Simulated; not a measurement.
Level of theory: DFT PBE, scalar-relativistic, plane waves, PAW. All cells share a 420 eV cutoff and Γ-centred k meshes spaced about 0.3 Å⁻¹ or finer (0.25 for metals, 2π included). No spin polarisation.

All energies are static (0 K, no zero-point motion).

Two forms of ZrSb₄S₃ were relaxed alike.

A.

```
CELL_PARAMETERS angstrom
4.17912 0.00000 0.00000
0.00000 3.90942 0.00000
-1.66180 0.00000 13.06025
ATOMIC_POSITIONS crystal
Zr 0.77142 0.00000 0.39526
Sb 0.25060 0.50000 0.34268
Sb 0.66269 0.50000 0.87748
Sb 0.33401 0.00000 0.55767
Sb 0.54734 0.00000 0.16162
S 0.85956 0.50000 0.08785
S 0.28535 0.50000 0.68185
S 0.28903 0.00000 0.89559
```

B.

```
CELL_PARAMETERS angstrom
1.87349 1.08166 18.03013
-1.87349 1.08166 18.03013
0.00000 -2.16332 18.03013
ATOMIC_POSITIONS crystal
Zr 0.50000 0.50000 0.50000
Sb 0.07444 0.07444 0.07444
Sb 0.92556 0.92556 0.92556
Sb 0.29682 0.29682 0.29682
Sb 0.70318 0.70318 0.70318
S 0.19315 0.19315 0.19315
S 0.80685 0.80685 0.80685
S 0.00000 0.00000 0.00000
```

Problem. Which form is favoured at zero pressure, and by what margin per atom?

Solution. B is lower, by 262 meV/atom. A has space group Pm (No. 6), 26.7 Å³/atom and no gap on its mesh; B has space group R-3m (No. 166), 27.4 Å³/atom and no gap. Counting S or Sb atoms around Zr (for each partner element, those within 1.25 times its shortest distance or 1.15 times the sum of covalent radii, where it is the nearest in units of that sum or under 1.3), A has Zr 7 and B has Zr 6. B holds Sb–Sb nets (shortest 2.98 Å); in A the shortest Sb–Sb distance is 3.42 Å, near bonding range too. In A, around Zr lie 7 Sb at 2.94–3.10 Å; Sb on its first site is surrounded by 4 Zr at 2.94 Å; S on its first site has 2 Sb at 2.61 Å and 1 Sb at 2.79 Å; 5 more sites not described. In B, Zr has 6 S at 2.59 Å; Sb on its first site is surrounded by 3 Sb at 2.98 Å; S on a site of symmetry 3m has 3 Zr at 2.59 Å; 2 more sites not described. Both come from trial cells of a structure search.

Weakly bound directions are ill-defined at this level, which has no dispersion term (R-3m), and this can change margins and order among such cells. These runs have no spin–orbit coupling, which can matter for Sb. The zero gap of Pm may come from the functional, which often closes small gaps, or the cell may be a true semimetal. Trial moments fell under 0.15 μB along the way in Pm and R-3m; another start might hold them. Cells relaxed within their symmetry can be saddle points.

Wall-clock times with 8 atoms in the input, where recorded: PBE single point (2 runs), 63 to 75 s each; PBE cell relaxation (2 runs), 12 to 15 min each. They ran on one thread of Arm Neoverse V1. Launch command: `dft run input.yaml --threads 1 --pin off --max-ram 2560MiB --backend cpu --events-out ev --progress --plain --runs-dir out`. This isn't a like-for-like benchmark. The hosts were shared, so the times are rough. The program was a development build.
